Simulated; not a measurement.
Theory: DFT PBE, scalar-relativistic, plane waves, PAW, and for the lanthanide a 4f-in-core norm-conserving potential. All cells share a 630 eV cutoff and Γ-centred k meshes spaced at most about 0.3 Å⁻¹ (about 0.25 or finer for metals, 2π included). No spin polarisation.

All energies are static (0 K, no zero-point motion).

Two relaxed structures of Ca4Dy:

A.

```yaml
crystal:
  lattice:
    - [5.02569, -6.09917, 0.00000]
    - [5.02569, 6.09917, 0.00000]
    - [0.00000, 0.00000, 3.59526]
  atoms:
    - { symbol: Ca, position: [0.32428, 0.32428, 0.00000] }
    - { symbol: Ca, position: [0.24920, 0.75080, 0.50000] }
    - { symbol: Ca, position: [0.75080, 0.24920, 0.50000] }
    - { symbol: Ca, position: [0.67572, 0.67572, 0.00000] }
    - { symbol: Dy, position: [0.00000, 0.00000, 0.00000] }
```

B.

```yaml
crystal:
  lattice:
    - [4.46916, 0.00000, 0.00000]
    - [0.00000, 4.46916, 0.00000]
    - [0.00000, 0.00000, 11.03859]
  atoms:
    - { symbol: Ca, position: [0.00000, 0.00000, 0.00000] }
    - { symbol: Ca, position: [0.50000, 0.50000, 0.80391] }
    - { symbol: Ca, position: [0.50000, 0.50000, 0.19609] }
    - { symbol: Ca, position: [0.00000, 0.00000, 0.50000] }
    - { symbol: Dy, position: [0.50000, 0.50000, 0.50000] }
```

**Question.** Which is lower in energy, and by how much?

**Answer.** A is lower, by 97 meV/atom. A has space group Cmmm (No. 65), 44.1 Å³/atom and no gap on its mesh; B has space group P4/mmm (No. 123), 44.1 Å³/atom and no gap. Counting all near atoms (those within 1.25 times the shortest distance at each site; a plus sign parts nearer from farther groups; a slash parts the counts of unlike sites), A has Ca 4+4, Dy 8 and B has Ca 4/1+4/8+4, Dy 6. Even the lower one lies +0.40 eV/atom against the reference forms of the elements (uncorrected), so neither is stable at this level. In A, Ca on a site of symmetry 2mm has 1 Dy at 3.26 Å, 3 Ca at 3.53–3.60 Å and 4 Ca at 3.96 Å; Ca on a site of symmetry m2m is surrounded by 2 Dy at 3.53 Å, 2 Ca at 3.60 Å and 4 Ca at 3.96 Å; Dy is surrounded by 2 Ca at 3.26 Å, 4 Ca at 3.53 Å and 2 Dy at 3.60 Å. In B, Ca on a site of symmetry 4/mmm is surrounded by 8 Ca at 3.83 Å and 4 Ca at 4.47 Å; around Ca on a site of symmetry 4mm lie 1 Dy at 3.35 Å and 4 Ca at 3.83 Å; around Dy lie 4 Ca at 3.16 Å and 2 Ca at 3.35 Å; 1 more site not described. Both come from invented guesses. The lowest form computed isn't among them: it has space group P4/mmm (No. 123), 40.8 Å³/atom and lies 22 meV/atom below the best shown.

Cells relaxed within their symmetry can be saddle points. Some types were kept out of the candidates beforehand, so the set may lack a known form.

The lanthanide is trivalent by construction, without f bands, f moments or other valences.
